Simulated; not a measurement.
**RaCl2 (CdI2 type): a single-point run**

Aim: a sound single-point run of RaCl2 (CdI2 type). The structure is shown as the input types it.

Method: DFT PBE, scalar-relativistic, plane waves, PAW.

8 further runs of the same task are left out: 1 that didn't finish, 7 set aside as unsound or not needed.

### Step 1. Starting point

It takes space group P-3m1 (No. 164, trigonal). The conventional cell has a = 4.968 Å, b = 4.968 Å, c = 8.084 Å, α = 90.00°, β = 90.00°, γ = 120.00°. Around Ra (site symmetry -3m) lie 6 Cl at 3.18 Å. Cl (site symmetry 3m) has 3 Ra at 3.18 Å as nearest neighbours.

As a file:

```cif
data_structure
_symmetry_space_group_name_H-M 'P-3m1'
_symmetry_Int_Tables_number 164
_cell_length_a 4.9677
_cell_length_b 4.9677
_cell_length_c 8.0835
_cell_angle_alpha 90.000
_cell_angle_beta 90.000
_cell_angle_gamma 120.000
_cell_volume 172.76
loop_
_atom_site_label
_atom_site_type_symbol
_atom_site_symmetry_multiplicity
_atom_site_Wyckoff_symbol
_atom_site_fract_x
_atom_site_fract_y
_atom_site_fract_z
_atom_site_occupancy
Ra1 Ra 1 a 0.00000 0.00000 0.00000 1
Cl1 Cl 2 d 0.33333 0.66667 0.17021 1
```

### Step 2. The run

The input, input.yaml:

```yaml
crystal:
  lattice:
    - [4.967688648799, -1.077350680167e-10, 0.0]
    - [-2.483844324306, 4.302144568005, 0.0]
    - [0.0, 0.0, 8.0835067348]
  atoms:
    - { symbol: Ra, position: [0.0, 0.0, 0.0] }
    - { symbol: Cl, position: [0.3333333333333, 0.6666666666667, 0.170207368] }
    - { symbol: Cl, position: [0.6666666666667, 0.3333333333333, 0.829792632] }
basis:
  ecutwfc: 600
  ecutrho_ratio: 5
kpoints:
  mp_grid: { grid: [1, 1, 1] }
hamiltonian:
  xc: pbe
scf:
  occupations: { method: gaussian, width: 0.05 }
  max_iter: 100
output:
  forces: true
  stress: true
```

Started as:

```bash
$ dft run input.yaml --threads 2 --pin off --max-ram 3072MiB --backend cpu --events-out ev --progress --plain --runs-dir out
```

What happens when this is run?

This run ends as converged. That alone doesn't make the input a sound one.

The suspect setting: kpoints.mp_grid.grid is [1, 1, 1]. The zone is sampled at a single point, which suits only large cells or molecules.

The test: set kpoints.mp_grid.grid to [6, 6, 4].

Of two timed runs behind this (inputs of 3 atoms), the shorter took 2.7 s of wall time and the longer 64 s, on 2 threads of Arm Neoverse N1. Of these: PBE single point, 64 s. The hosts were shared, and the program was a development build.
